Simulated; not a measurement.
# Ga (Cmce): single point from an input typed as a dict

Aim: a single point from an input typed as a dict, for Ga (Cmce), run from a script.

Computed with an electronic-structure code through its Python package. Level of theory: DFT PBEsol, plane waves, PAW.

**What is known from experiment.**

The phase meant is orthorhombic α-Ga, space group $Cmce$, stable at ambient pressure up to melting near $30\,^\circ\mathrm{C}$. All values come from reference works and serve as general checks, not fine tests.

The density of the solid is given as $5.91\ \mathrm{g\,cm^{-3}}$ [9], and the specific gravity at $20\,^\circ\mathrm{C}$ as $5.91$ [10]. The compressibility, $20\times10^{-13}\ \mathrm{cm^2\,dyn^{-1}}$ [11], corresponds to a bulk modulus of $50$ GPa, somewhat below the usual value of about $57$ GPa.

The cohesive energy is $64.8\ \mathrm{kcal\,mol^{-1}}$ [6]. The atomization enthalpy at $298.15$ K, $273.6\ \mathrm{kJ\,mol^{-1}}$ [5], is higher by between $2$ and $3\ \mathrm{kJ\,mol^{-1}}$ and includes thermal terms. The enthalpy of fusion, $80.12\ \mathrm{kJ\,kg^{-1}}$ [8], tests a model of the liquid as much as one of the crystal.

The Debye temperature is $325$ K [3]. The electronic specific heat coefficient is $0.60$ [3] or, for the normal state, $0.596\ \mathrm{mJ\,mol^{-1}\,K^{-2}}$ [7], the same within rounding. The superconducting transition is put at $1.08$ K [2], $1.083$ K [3] and $1.091$ K [4]; other forms of gallium, such as β-Ga and amorphous films, have transitions several kelvin higher.

Nuclear quadrupole resonance at $4.2$ K gives a $^{69}\mathrm{Ga}$ frequency of $11.3122$ MHz [1], a coupling $e^2Qq$ of $22.5$ MHz [1] and an asymmetry parameter of $17.9\,\%$ [1]. For spin $3/2$ the frequency follows from the other two, so these are not three independent tests. A computed field gradient must first be converted with the nuclear quadrupole moment, and only its magnitude compared.

The Ga $3d$ binding energy from X-ray photoemission is $18.5$ eV [12], on an older energy calibration. It is an electron removal energy, which a Kohn–Sham eigenvalue does not strictly represent.

Relative to a static calculation, zero-point motion lowers the cohesive energy by roughly $3\ \mathrm{kJ\,mol^{-1}}$, thermal expansion lowers the room-temperature density by roughly $1\,\%$, and electron–phonon coupling raises the electronic specific heat above its band value.

Sources

[1] a printed reference work, on nuclear quadrupole resonance data for metal compounds
[2] a printed reference work, on disorder dependence of superconducting transition temperatures
[3] a printed reference work, on magnetic transitions and superconducting properties of elements
[4] a printed reference work, on superconducting critical temperatures of elements and compounds
[5] a printed reference work, on atomization energies and heats of formation in teaching
[6] a printed reference work, on crystal bonding, cohesive energies and elasticity of elements
[7] a printed reference work, on thermodynamics and critical parameters of elemental superconductors
[8] a printed reference work, on heat storage materials for electronics cooling
[9] a printed reference work, on physical properties of inorganic compounds, iron to mercury
[10] a printed reference work, on cast iron grades and physical properties of metals
[11] a printed reference work, on pseudopotential theory of cohesion in simple metals
[12] a printed reference work, on photoelectron spectroscopy chemical shifts of metals and oxides

This is context; the session makes no direct comparison.

## Step 1: Starting point

Symmetry: Cmce, No. 64, orthorhombic system. The conventional cell has a = 4.523 Å, b = 7.661 Å, c = 4.524 Å, α = 90.00°, β = 90.00°, γ = 90.00°. Ga (site symmetry m) is surrounded by 7 Ga at 2.48 to 2.79 Å.

No structure file is read: the coordinates are typed or built in the script.

## Step 2: Script

Contents of deck_ga.py:

```python
import warnings

import dft as az

warnings.simplefilter("ignore", az.DeckWarning)

deck = {
    "crystal": {
        "lattice": [[2.2615, -3.8305, 0.0], [2.2615, 3.8305, 0.0], [0.0, 0.0, 4.524]],
        "atoms": [
            {"symbol": "Ga", "position": [0.8451, 0.1549, 0.081]},
            {"symbol": "Ga", "position": [0.6549, 0.3451, 0.581]},
            {"symbol": "Ga", "position": [0.1549, 0.8451, 0.919]},
            {"symbol": "Ga", "position": [0.3451, 0.6549, 0.419]},
        ],
    },
    "kpoints": {"mp_grid": {"kspacing": 0.3}},
    "hamiltonian": {"xc": "pbesol"},
    "scf": {"occupations": {"method": "gaussian", "width": 0.05}},
    "basis": {"ecutwfc": "16 Ha"},
    "output": {"forces": True},
}

res = az.Session.from_dict(deck).plan(threads=1).execute()
rep = res.report

n_atoms = len(rep["lattice"]["sites"])
print("F =", round(rep["free_energy_ev"], 4), "eV for", n_atoms, "atoms")
print("E(sigma -> 0) =", round(rep["energy_sigma0_ev"], 4), "eV, TS =", round(rep["entropy_ts_ev"], 5), "eV")
print("closed by", rep["closed_by"], "after", rep["n_iterations"], "iterations")

print("forces (eV/A)")
for site, force in zip(res.lattice.sites, rep["forces_ev_ang"]):
    print(f"  {site.symbol:2s} {force[0]:9.4f} {force[1]:9.4f} {force[2]:9.4f}")
```

## Step 3: The run

On the command line:

```sh
python deck_ga.py
```

The program printed:

```text
F = -14972.7976 eV for 4 atoms
E(sigma -> 0) = -14972.7964 eV, TS = 0.00227 eV
closed by deck_thresholds after 8 iterations
forces (eV/A)
  Ga    0.0000    0.0897    0.0106
  Ga   -0.0000   -0.0897    0.0106
  Ga   -0.0000   -0.0897   -0.0106
  Ga    0.0000    0.0897   -0.0106
```

It took 5.7 s on 1 thread of Arm Neoverse V1, shared host; peak memory 0.39 GiB.

Lines on the test bed's own set-up are left out of the output.

## Step 4: Size and end state of the run

The report of the run holds:

```tsv
item	value
SCF cycles in all	8
k-points solved	39
plane waves	1637
bands	30
valence electrons	52
free energy (eV)	-14972.79756
Fermi level (eV)	8.810
lowest empty less highest filled level on the mesh, by band count (eV)	-0.590
```

## Step 5: Again, from the shell

Run from a file, the same calculation prints its log.

Contents of input.yaml:

```yaml
crystal:
  lattice:
    - [2.2615, -3.8305, 0.0]
    - [2.2615, 3.8305, 0.0]
    - [0.0, 0.0, 4.524]
  atoms:
    - { symbol: Ga, position: [0.8451, 0.1549, 0.081] }
    - { symbol: Ga, position: [0.6549, 0.3451, 0.581] }
    - { symbol: Ga, position: [0.1549, 0.8451, 0.919] }
    - { symbol: Ga, position: [0.3451, 0.6549, 0.419] }
kpoints:
  mp_grid: { kspacing: 0.3 }
hamiltonian:
  xc: pbesol
scf:
  occupations: { method: gaussian, width: 0.05 }
basis:
  ecutwfc: "16 Ha"
output:
  forces: true
```

On the command line:

```sh
dft run input.yaml --threads 1 --pin off --max-ram 3072MiB --backend cpu --events-out ev --progress --plain --runs-dir out
```

The program printed (excerpt; [...] marks lines left out):

```text
Warning: RAYON_NUM_THREADS=1 ignored (pool sized by the plan → 1); use --threads N
[...]
Pseudopotentials: kind: paw
Pseudopotential: Ga, paw, valence charge 13, recommended cutoff 420 eV (normal), Ga.paw
Functional definition: PBEsol
[...]
Crystal: 4 atoms, lattice volume = 78.380 Å³
Basis set: ecut = 435.382179935808 eV, 1637 PW (Γ), exchange–correlation on 64×64×64 points (8 copies of the dense FFT grid, shifted against one another)
Bands: 30, of which v1, the nominal top of the filled ones, is band 26 counted from 1 (25 counted from 0)
Symmetry: 8 space group operations
Space group: Cmce (ITA 64), of the structure as read, at distance tolerance 4.3e-5 Å
k-points: 39 of 180
[...]
SCF iter   1: F=—  HF=-14972.802348 eV  |F-HF|=—  |Δ(HF+E_count)|=         —  Δρ=2.18e-3  dr2=4.08e-3  ethr=1.77e-3  ⟨swp⟩=5.9  Hψ=4411  notcnv=0
[...]
SCF iter   8: F=-14972.797562 eV  HF=-14972.797562 eV  |F-HF|=3.22e-8  |Δ(HF+E_count)|=   7.06e-8  Δρ=6.20e-6  dr2=1.68e-8  ethr=1.92e-10  ⟨swp⟩=4.0  Hψ=4291  notcnv=0
[...]
SCF converged after 8 iterations
Free energy (F): -14972.797562 eV
[...]
E sigma→0 (E₀):  -14972.796426 eV
Entropy (-TS):   -0.002271 eV (-0.568 meV/atom)
Fermi energy:    8.809742 eV
[...]
--- Forces (eV/Å), atoms counted from 1 ---
  atom   1  Ga     0.00000000     0.08967828     0.01063754
  atom   2  Ga    -0.00000000    -0.08967828     0.01063754
  atom   3  Ga    -0.00000000    -0.08967828    -0.01063754
  atom   4  Ga     0.00000000     0.08967828    -0.01063754
[...]
```

Wall time 5.6 s (1 thread of Arm Neoverse V1, shared host); peak memory 0.35 GiB.

Script and command line differ by 0.000 meV in the energy.

## Step 6: Results

```
       quantity                                value
    free energy  -14972.7976 eV (-3743.1994 eV/atom)
gap on the mesh                                 none
  largest force                           0.090 eV/Å
```

In words: The mesh shows no gap. Forces reach 0.09 eV/Å, so the atoms aren't at rest.
